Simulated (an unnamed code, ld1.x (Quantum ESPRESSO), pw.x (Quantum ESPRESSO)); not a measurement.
Equation-of-state test of one PAW potential (Nb (Z = 41))

* Element: Nb (Z = 41)
* Generator: ld1.x (Quantum ESPRESSO) 7.5
* Type: PAW
* Functional: PBE
* Relativity: scalar-relativistic
* Frozen core: [Ar] 3d10
* Valence charge: 13
* Reference configuration: 4s2 4p6 4d4 5s0 5p0 (charge +1)
* Partial waves: 4s (bound): rcut 1.65, rcutus 2.00 bohr; 5s (bound, empty): rcut 1.65, rcutus 2.00 bohr; 4p (bound): rcut 1.70, rcutus 1.90 bohr; 5p (bound, empty): rcut 1.70, rcutus 1.90 bohr; 4d (bound): rcut 2.25, rcutus 2.60 bohr; 4d channel at 0.1 Ry: rcut 2.25, rcutus 2.60 bohr; 4f channel at 0.35 Ry: rc 2.45 bohr
* Local potential: the f channel
* Core correction: Bessel-smoothed model core inside 1.20 bohr
* Augmentation charge: BESSEL, radius 1.75 bohr

Crystal test: bcc Nb in pw.x 7.5, no spin, 14³ k-points, Fermi–Dirac smearing 0.01 Ry, cutoffs 50/400 Ry. The reference is all-electron LAPW (unnamed code) with the same functional, mesh and smearing; V0 and B0 come from Birch–Murnaghan fits to the pressures at five volumes. Errors are pseudo minus all-electron; Δ is the rms difference of the E(V) curves that follow from these fits, minima aligned, over ±6 % about the mean V0. Mesh and smearing are coarse, so the numbers serve the comparison and aren't converged zero-temperature values; the lattice is a test structure that the element need not adopt.

```csv
V (Å³/atom),P all-electron (GPa),P pseudo (GPa)
17.270,9.63,7.29
17.725,4.62,2.59
18.179,0.16,-1.65
18.633,-3.83,-5.42
19.088,-7.38,-8.78
```

All-electron: a0 = 3.314 Å (V0 = 18.20 Å³/atom), B0 = 167.9 GPa.

Pseudopotential: mean pressure error (GPa): -1.83; a0 (Å): 3.302; a0 error (%): -0.37; B0 error (%): -1.7; Δ (meV/atom): 7.4. Atomic configuration tests: 1 of 7 tests not solved or not reliable. The logarithmic derivative shows an extra or strongly shifted pseudo pole above the reference energy (d near -0.33 Ry).

Q: At the middle volume, how do free energy and pressure move when the wave cutoff is lowered (ecutrho held at 400 Ry)?

A:

```tsv
cutoff (Ry)	shift of F (meV/atom)	shift of P (GPa)
22	+397.5	-10.30
30	+74.7	-1.80
40	+8.2	-0.36
```

The run at the middle volume (104 k-points, 17 iterations) took about 26 s on one core of a shared host (Neoverse-V2, 96 threads, 742 GiB, load 15).
